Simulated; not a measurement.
This input for BaMn₂P₂ in the ThCr2Si2-type structure was spoiled on purpose:

```yaml
crystal:
  lattice:
    - [-1.8997024125, 1.8997024125, 6.4215823458]
    - [1.8997024125, -1.8997024125, 6.4215823458]
    - [1.8997024125, 1.8997024125, -6.4215823458]
  atoms:
    - { symbol: Ba, position: [0.0, 0.0, 0.0] }
    - { symbol: Mn, position: [0.75, 0.25, 0.5], spin: 3.5 }
    - { symbol: Mn, position: [0.25, 0.75, 0.5], spin: 3.5 }
    - { symbol: P, position: [0.3477431366, 0.3477431366, 0.0] }
    - { symbol: P, position: [0.6522568634, 0.6522568634, 0.0] }
basis:
  ecutwfc: 420
  ecutrho_ratio: 4
kpoints:
  mp_grid: { grid: [10, 10, 10] }
hamiltonian:
  xc: pbe
scf:
  occupations: { method: fixed }
  max_iter: 80
output:
  forces: true
  stress: true
magnetization:
  spin_polarized: true
```

Launched as:
```sh
dft run input.yaml --threads 4 --pin off --max-ram 7168MiB --backend cpu --events-out ev --progress --plain --runs-dir out
```

Problem. What is wrong with it?

Solution. Fixed occupations whatever the gap. Against the sound input: scf.occupations: {"method": "gaussian", "width": 0.05} → {"method": "fixed"} (the cap on iterations is only a precaution).

What the program printed:

```
Error: inconsistent input (scf.occupations.method, magnetization): a σ = 0 step fill (method: fixed, or a smearing width below the step floor) with no hard lock on the total moment puts the same N_el/2 bands in each spin channel, which gives a total moment of zero, but the starting moments sum to +7.0000 μB; make the starting moments (crystal.atoms[].spin / magnetization.per_species / magnetization.initial_magnetization) sum to zero, or set magnetization.spin_locking.lock_magnetization: hard with an even integer magnetization.initial_magnetization, or use a smearing method with a finite width, such as fermi_dirac
```

The input was refused before any iteration. It ran for 0.06 s on 4 threads of Arm Neoverse V1, with other jobs on the host, peak memory 0.081 GiB. The run before the change (PBE, 420 eV, 10×10×10 mesh) gave:

| run | P (GPa) | gap on the mesh (eV) | cell moment (μB) | largest force component (eV/Å) |
| --- | --- | --- | --- | --- |
| sound | 0.0 | metal | 2.94 | 0.000 |

The two runs also differ in their start: the sound one had the moments 0.00, 1.64, 1.64, 0.00, 0.00 μB typed, and went on from the state of an earlier run.

The start was a prototype's sites filled with these elements; the Crystallography Open Database holds the compound in this structure.

Of that run: The moments were started parallel, and the real magnetic order may be another.
